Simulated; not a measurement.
As2Se3 in the tetradymite structure was relaxed with 3 functionals in a PAW code, cell and atoms free, the symmetry of the start kept (meshes: PBE-D3(BJ) 8×8×8, r2SCAN+rVV10 8×8×8, PBE-D4 8×8×8). (Calculated; spin-unpolarised; the phase may be known or hypothetical.)

The r2SCAN+rVV10 result:
```
CELL_PARAMETERS angstrom
1.88575 1.08874 9.35539
-1.88575 1.08874 9.35539
0.00000 -2.17747 9.35539
ATOMIC_POSITIONS crystal
As 0.39568 0.39568 0.39568
As 0.60432 0.60432 0.60432
Se 0.21909 0.21909 0.21909
Se 0.78091 0.78091 0.78091
Se 0.00000 0.00000 0.00000
```

The symmetry is R-3m (No. 166, trigonal); a = 3.771 Å, c = 28.066 Å in the conventional setting, 23.05 Å³ an atom. As has 6 Se at 2.62–2.79 Å; Se has 3 As at 2.62 Å; Se has 6 As at 2.79 Å.

Problem. What lattice does PBE-D3(BJ) give?

Solution. a = 3.770 Å, c = 27.190 Å; the volume differs by -3.2 % from r2SCAN+rVV10's. Around As lie 6 Se at 2.62–2.78 Å; around Se lie 3 As at 2.62 Å; around Se lie 6 As at 2.78 Å.

Problem. How does the cell change with PBE-D4?

Solution. a = 3.771 Å, c = 27.201 Å; the volume differs by -3.1 % from r2SCAN+rVV10's. Around As lie 6 Se at 2.62–2.78 Å; around Se lie 3 As at 2.62 Å; around Se lie 6 As at 2.78 Å.

Wall-clock times with 5 atoms in the input: PBE band structure, 12 s; PBE-D4 relaxation, 31 s; PBE-D3(BJ) relaxation, 54 s; r2SCAN+rVV10 relaxation, 2.7 min. They ran on 2 threads (processor not recorded). The times give a sense of scale, and aren't a controlled comparison. The program was a development build.
